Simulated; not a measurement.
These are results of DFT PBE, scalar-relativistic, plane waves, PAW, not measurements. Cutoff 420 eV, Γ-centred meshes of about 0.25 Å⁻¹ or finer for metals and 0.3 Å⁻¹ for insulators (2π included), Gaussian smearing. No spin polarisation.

All energies are static (0 K, no zero-point motion).

Compare these two cells of HfTi2Ge3, each relaxed at this level.

A.

Space group Immm (No. 71). a = 3.758 Å, b = 5.301 Å, c = 11.099 Å, α = 90.00°, β = 90.00°, γ = 90.00°
```tsv
atom	site	symmetry	x	y	z
Hf	2a	mmm	0.0000	0.0000	0.0000
Ti	4i	mm2	0.0000	0.0000	0.6639
Ge	4j	mm2	0.5000	0.0000	0.8253
Ge	2d	mmm	0.0000	0.5000	0.0000
```

B.

Space group Cmcm (No. 63). a = 11.034 Å, b = 9.807 Å, c = 3.771 Å, α = 90.00°, β = 90.00°, γ = 90.00°
| atom | site | symmetry | x | y | z |
| --- | --- | --- | --- | --- | --- |
| Hf | 4c | m2m | 0.5000 | 0.3598 | 0.2500 |
| Ti | 8g | ..m | 0.3359 | 0.8598 | 0.2500 |
| Ge | 4c | m2m | 0.5000 | 0.0885 | 0.2500 |
| Ge | 8g | ..m | 0.1755 | 0.9053 | 0.7500 |

Question: Which form is favoured at zero pressure, and by what margin per atom?

Answer: B is lower, by 92 meV/atom. A has space group Immm (No. 71), 18.4 Å³/atom and no gap on its mesh; B has space group Cmcm (No. 63), 17.0 Å³/atom and no gap. Counting Ge atoms around Hf and Ti (those within 1.25 times the shortest such distance or 1.15 times the sum of covalent radii; a plus sign parts nearer from farther groups), A has Hf 6, Ti 6 and B has Hf 5+2, Ti 7. B holds Ge–Ge chains (shortest 2.56 Å); in A the shortest Ge–Ge distance is 3.61 Å. The denser one is the lower, and pressure would at first widen the difference. Both come from trial cells of a structure search.

These runs have no spin–orbit coupling, which can matter for Hf. Trial moments fell under 0.15 μB along the way in Immm and Cmcm; another start might hold them. Cells relaxed within their symmetry can be saddle points.

Wall time of the runs, where recorded: PBE single point (2 runs, 6 to 12 atoms), 49 s to 1.8 min each on one thread; PBE cell relaxation (2 runs, 6 to 12 atoms), 4.4 to 4.5 min each on one thread; PBE phonon run, 20 min on 3 threads. They ran on Intel Xeon Platinum 8375C (Ice Lake). Launch command of the longest: `dft run input.yaml --threads 3 --pin off --max-ram 7680MiB --backend cpu --events-out ev --progress --plain --runs-dir out`. The times give a sense of scale, and aren't a controlled comparison. The hosts were shared, so the times are rough. The program was a development build.
